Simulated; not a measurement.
The calculation used DFT PBE, scalar-relativistic, plane waves, PAW. All cells share a 420 eV cutoff and Γ-centred k meshes spaced about 0.3 Å⁻¹ or finer (0.25 for metals, 2π included). No spin polarisation.

Temperature and zero-point effects are left out.

Two forms of Ta7Ti were relaxed alike.

A. Space group P4/nmm (No. 129), tetragonal, a = 3.319 Å, c = 26.411 Å. Ti is surrounded by 4 Ta at 2.83 Å, 4 Ti at 2.89 Å, 2 Ta at 3.21–3.27 Å and 4 Ti at 3.32 Å; around Ta on its first site lie 8 Ta at 2.88 Å and 6 Ta at 3.31–3.32 Å; around Ta on its second site lie 8 Ta at 2.87–2.88 Å and 6 Ta at 3.31–3.33 Å; Ta on its third site is surrounded by 8 Ta at 2.87–2.88 Å and 6 Ta at 3.32–3.34 Å; Ta on its fourth site is surrounded by 8 Ta at 2.87–2.88 Å and 6 Ta at 3.32–3.33 Å; 3 more sites not described.

B. Space group P4/mmm (No. 123), tetragonal, a = 6.611 Å, c = 3.321 Å. Ti has 8 Ta at 2.87 Å, 4 Ta at 3.31 Å and 2 Ti at 3.32 Å; Ta on a site of symmetry m2m is surrounded by 6 Ta at 2.86–2.87 Å, 2 Ti at 2.87 Å and 6 Ta at 3.30–3.32 Å; around Ta on a site of symmetry 4/mmm lie 8 Ta at 2.86 Å and 6 Ta at 3.31–3.32 Å; Ta on a site of symmetry mmm is surrounded by 8 Ta at 2.87 Å, 2 Ti at 3.31 Å and 4 Ta at 3.31–3.32 Å.

**Question.** Which form is favoured at zero pressure, and by what margin per atom?

**Answer.** A is lower, by 7 meV/atom. A has Ti and Ta ordered on bcc sites, space group P4/nmm (No. 129), 18.2 Å³/atom and no gap on its mesh; B has Ti and Ta ordered on bcc sites, space group P4/mmm (No. 123), 18.1 Å³/atom and no gap. Both come from trial cells of a structure search.

The k mesh leaves some 4 meV/atom of noise in the energy of each metallic cell. These runs have no spin–orbit coupling, which can matter for Ta. Trial moments fell under 0.15 μB along the way in P4/nmm and P4/mmm; another start might hold them. With atoms moved at random, A came back. B had no clear such test and can be a saddle point.

Wall time of the runs with 8 to 16 atoms in the input, where recorded: PBE single point (2 runs), 43 to 66 s each; PBE cell relaxation (2 runs), 2.6 to 6.9 min each. They ran on one thread of AMD EPYC 7R43 (Zen 3). Launch command: `dft run input.yaml --threads 1 --pin off --max-ram 2560MiB --backend cpu --events-out ev --progress --plain --runs-dir out`. Each time covers all that its run computed. The hosts were shared with other jobs. The program was a development build.
